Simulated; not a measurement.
Computed with DFT PBE, scalar-relativistic, plane waves, PAW. Several structures of Nb5N were relaxed, and the powder pattern of one of them was computed from 10° to 70° in 2θ (λ = 1.5406 Å; lines under 1 % are left out).

Cu Kα1 powder pattern (kinematic, no thermal factors).
| 2θ (°) | relative intensity |
| --- | --- |
| 23.77 | 3 |
| 30.92 | 76 |
| 31.95 | 22 |
| 34.89 | 100 |
| 39.37 | 87 |
| 40.14 | 43 |
| 45.00 | 20 |
| 51.51 | 33 |
| 54.99 | 52 |
| 60.73 | 1 |
| 64.43 | 9 |
| 65.02 | 3 |
| 66.66 | 12 |
| 66.80 | 15 |
| 69.70 | 16 |

Question: Which structure gives it?
A.

```cif
data_structure
_symmetry_space_group_name_H-M 'P-6m2'
_symmetry_Int_Tables_number 187
_cell_length_a 3.3371
_cell_length_b 3.3371
_cell_length_c 11.2227
_cell_angle_alpha 90.000
_cell_angle_beta 90.000
_cell_angle_gamma 120.000
_cell_volume 108.23
loop_
_atom_site_label
_atom_site_type_symbol
_atom_site_symmetry_multiplicity
_atom_site_Wyckoff_symbol
_atom_site_fract_x
_atom_site_fract_y
_atom_site_fract_z
_atom_site_occupancy
Nb1 Nb 1 e 0.66667 0.33333 0.00000 1
Nb2 Nb 2 g 0.00000 0.00000 0.79330 1
Nb3 Nb 2 i 0.66667 0.33333 0.39082 1
N1 N 1 a 0.00000 0.00000 0.00000 1
```

B.

```cif
data_structure
_symmetry_space_group_name_H-M 'P-3m1'
_symmetry_Int_Tables_number 164
_cell_length_a 3.1357
_cell_length_b 3.1357
_cell_length_c 11.4385
_cell_angle_alpha 90.000
_cell_angle_beta 90.000
_cell_angle_gamma 120.000
_cell_volume 97.40
loop_
_atom_site_label
_atom_site_type_symbol
_atom_site_symmetry_multiplicity
_atom_site_Wyckoff_symbol
_atom_site_fract_x
_atom_site_fract_y
_atom_site_fract_z
_atom_site_occupancy
Nb1 Nb 2 d 0.33333 0.66667 0.10602 1
Nb2 Nb 2 d 0.66667 0.33333 0.31358 1
Nb3 Nb 1 b 0.00000 0.00000 0.50000 1
N1 N 1 a 0.00000 0.00000 0.00000 1
```

C.

```cif
data_structure
_symmetry_space_group_name_H-M 'I4/mmm'
_symmetry_Int_Tables_number 139
_cell_length_a 3.2417
_cell_length_b 3.2417
_cell_length_c 18.2480
_cell_angle_alpha 90.000
_cell_angle_beta 90.000
_cell_angle_gamma 90.000
_cell_volume 191.76
loop_
_atom_site_label
_atom_site_type_symbol
_atom_site_symmetry_multiplicity
_atom_site_Wyckoff_symbol
_atom_site_fract_x
_atom_site_fract_y
_atom_site_fract_z
_atom_site_occupancy
Nb1 Nb 4 e 0.50000 0.50000 0.38678 1
Nb2 Nb 2 b 0.50000 0.50000 0.00000 1
Nb3 Nb 4 e 0.00000 0.00000 0.29549 1
N1 N 2 a 0.00000 0.00000 0.00000 1
```

Answer: A. Its strongest line, at 2θ = 34.89°, has d = λ/(2 sin θ) = 2.569 Å and is the (1 0 2) reflection of the conventional P-6m2 cell with a = 3.337 Å, c = 11.223 Å. The others have their strongest lines at 36.6° (B); 37.1° (C).

The cells needn't be stable.
